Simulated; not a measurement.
**LuNi2Si2 (ThCr2Si2 type): equation of state**

An exercise on one series of results from a longer session: the logs are not shown, and one member is left open.

Program: an electronic-structure code. Level of theory: DFT PBE, scalar-relativistic, plane waves, PAW. These are calculated values, not measurements.

2 further runs of the same task are left out: 2 that didn't finish.

### The starting structure

The structure is tetragonal, space group I4/mmm (No. 139). The conventional cell has a = 3.917 Å, b = 3.917 Å, c = 9.508 Å, α = 90.00°, β = 90.00°, γ = 90.00°. Around Lu (site symmetry 4/mmm) lie 8 Si at 3.01 Å and 8 Ni at 3.08 Å. Around Ni (site symmetry -4m2) lie 4 Si at 2.29 Å. Around Si (site symmetry 4mm) lie 4 Ni at 2.29 Å and 1 Si at 2.38 Å and 4 Lu at 3.01 Å.

As a file:

```cif
data_structure
_symmetry_space_group_name_H-M 'P 1'
_symmetry_Int_Tables_number 1
_cell_length_a 5.5022
_cell_length_b 5.5022
_cell_length_c 5.5022
_cell_angle_alpha 138.295
_cell_angle_beta 138.295
_cell_angle_gamma 60.451
_cell_volume 72.95
loop_
_atom_site_label
_atom_site_type_symbol
_atom_site_fract_x
_atom_site_fract_y
_atom_site_fract_z
_atom_site_occupancy
Lu1 Lu 0.00000 0.00000 0.00000 1
Ni1 Ni 0.75000 0.25000 0.50000 1
Ni2 Ni 0.25000 0.75000 0.50000 1
Si1 Si 0.37509 0.37509 0.00000 1
Si2 Si 0.62491 0.62491 0.00000 1
```

An earlier run at PBE left this cell at 14.590 Å³/atom and 0.02 GPa (10×10×10 mesh).

Volume factors to run: 0.980, 1.020, 0.960, 1.040, 1.070, 1.100, 0.945.

The first run:

input.yaml

```yaml
crystal:
  lattice:
    - [-1.9454390204, 1.9454390204, 4.7222985714]
    - [1.9454390204, -1.9454390204, 4.7222985714]
    - [1.9454390204, 1.9454390204, -4.7222985714]
  atoms:
    - { symbol: Lu, position: [0.0, 0.0, 0.0] }
    - { symbol: Ni, position: [0.75, 0.25, 0.5], spin: 0.05 }
    - { symbol: Ni, position: [0.25, 0.75, 0.5], spin: 0.05 }
    - { symbol: Si, position: [0.3750920658, 0.3750920658, 0.0] }
    - { symbol: Si, position: [0.6249079342, 0.6249079342, 0.0] }
basis:
  ecutwfc: 420
  ecutrho_ratio: 4
kpoints:
  mp_grid: { grid: [10, 10, 10] }
hamiltonian:
  xc: pbe
scf:
  occupations: { method: gaussian, width: 0.05 }
output:
  forces: true
  stress: true
  eigenvalues: true
  populations: true
magnetization:
  spin_polarized: true
relax:
  f_tol: 0.01
  max_steps: 40
  cell: { stress_tol: 0.1, fix: [volume] }
```

Started as:

```bash
dft run input.yaml --threads 4 --pin off --max-ram 8192MiB --backend cpu --events-out ev --progress --plain --runs-dir out
```

Among the steps run: At 0.980 of the relaxed volume; At 1.020 of the relaxed volume; Scaling the volume by 0.960; Scaling the volume by 1.040; At 1.070 of the relaxed volume; Scaling the volume by 1.100; At 0.945 of the relaxed volume.

One table of the session follows, with a row left open; its other results are not shown here.

It belongs to the step «Energy and pressure against volume». 

```
volume (Å³/atom)  energy (meV/atom)  pressure (GPa)
          13.787              21.08            8.87
          14.006              10.86            6.19
          14.298               2.64            2.94
          14.590               0.00            0.02
          14.882                  ?               ?
          15.174               9.35           -5.01
          15.611              27.43           -8.16
          16.049              53.44          -10.83
```

Q: Estimate the row for volume (Å³/atom) = 14.882 from the others.

Worked estimate for «energy (meV/atom)». A straight line through the neighbours (14.590, 0.00) and (15.174, 9.35) gives 0.00 + (9.35 − 0.00) × (14.882 − 14.590) / (15.174 − 14.590) = 4.67; a parabola fitted to 4 rows on both sides gives 2.47.

**Answer.** energy (meV/atom): 2.39; pressure (GPa): -2.62. In «energy (meV/atom)» the line misses by +2.28 and the parabola by +0.08.

To keep in mind: Warnings in the runs' records: seeded moment not kept, stability check not made.

Time and hardware: 8 of the runs behind this (inputs of 5 atoms) needed 65 to 86 s of wall time each (median 74 s), on 4 threads of Arm Neoverse V1. The hosts were shared, so the times are rough. The program was a development build.
